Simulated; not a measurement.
Theory: DFT PBE, scalar-relativistic, plane waves, PAW. All cells share a 420 eV cutoff and Γ-centred k meshes spaced at most about 0.3 Å⁻¹ (about 0.25 or finer for metals, 2π included). No spin polarisation.

Each guess is relaxed in cell and atoms at zero pressure, on a coarse mesh first where it starts far from rest and then on a converged one. The steps can't lower the symmetry of the start, but it can rise. Energies are static (0 K, no zero-point motion).

Two unrelaxed guesses for SiC3:

Guess 1.

Space group P4/mmm (No. 123). a = 2.667 Å, b = 2.667 Å, c = 7.543 Å, α = 90.00°, β = 90.00°, γ = 90.00°
```json
{"atom": "Si", "site": "1d", "symmetry": "4/mmm", "x": "0.5000", "y": "0.5000", "z": "0.5000"}
{"atom": "C", "site": "2g", "symmetry": "4mm", "x": "0.0000", "y": "0.0000", "z": "0.7500"}
{"atom": "C", "site": "1c", "symmetry": "4/mmm", "x": "0.5000", "y": "0.5000", "z": "0.0000"}
```

Guess 2.

Space group Pm-3m (No. 221). a = 3.771 Å, b = 3.771 Å, c = 3.771 Å, α = 90.00°, β = 90.00°, γ = 90.00°
| atom | site | symmetry | x | y | z |
| --- | --- | --- | --- | --- | --- |
| Si | 1a | m-3m | 0.0000 | 0.0000 | 0.0000 |
| C | 3c | 4/mm.m | 0.5000 | 0.0000 | 0.5000 |

Problem. Which guess leads to the lower structure, and by how much?

Solution. Guess 1 ends lower, by 0.95 eV/atom. Guess 1: P4/mmm at 13.4 Å³/atom → P4/mmm at 24.0 Å³/atom; Guess 2: Pm-3m at 13.4 Å³/atom → Pm-3m (Cu3Au (L1_2) type) at 8.2 Å³/atom. Counting C atoms around Si (those within 1.25 times the shortest such distance or 1.15 times the sum of covalent radii; the shortest distance is added where it is long for a bond), the end of guess 1 has Si 2 and the end of guess 2 has Si 12 from 2.3 Å. The end of guess 1 holds C–C pairs (shortest 1.30 Å); in the end of guess 2 the shortest C–C distance is 2.26 Å. End of guess 1. Conventional cell: a = 5.610 Å, c = 3.056 Å. Si has 2 C at 1.53 Å; C on a site of symmetry 4mm is surrounded by 1 C at 1.30 Å; C on a site of symmetry 4/mmm has 2 Si at 1.53 Å. End of guess 2. Conventional cell: a = 3.202 Å. Around Si lie 12 C at 2.26 Å; C has 4 Si at 2.26 Å and 8 C at 2.26 Å.

Ends held by symmetry can be saddle points. Neither end is the lowest form computed: that has Si and C ordered on diamond sites, space group P-4m2 (No. 115) and lies 1.70 eV/atom below the better end. Even the lowest of the cells shown lies +2.21 eV/atom against the elements. Weakly bound directions are ill-defined at this level, which has no dispersion term (P4/mmm), and this can change margins and order among such cells. Some structure types and database cells were kept out of the candidates from the start, so a known form may be missing.
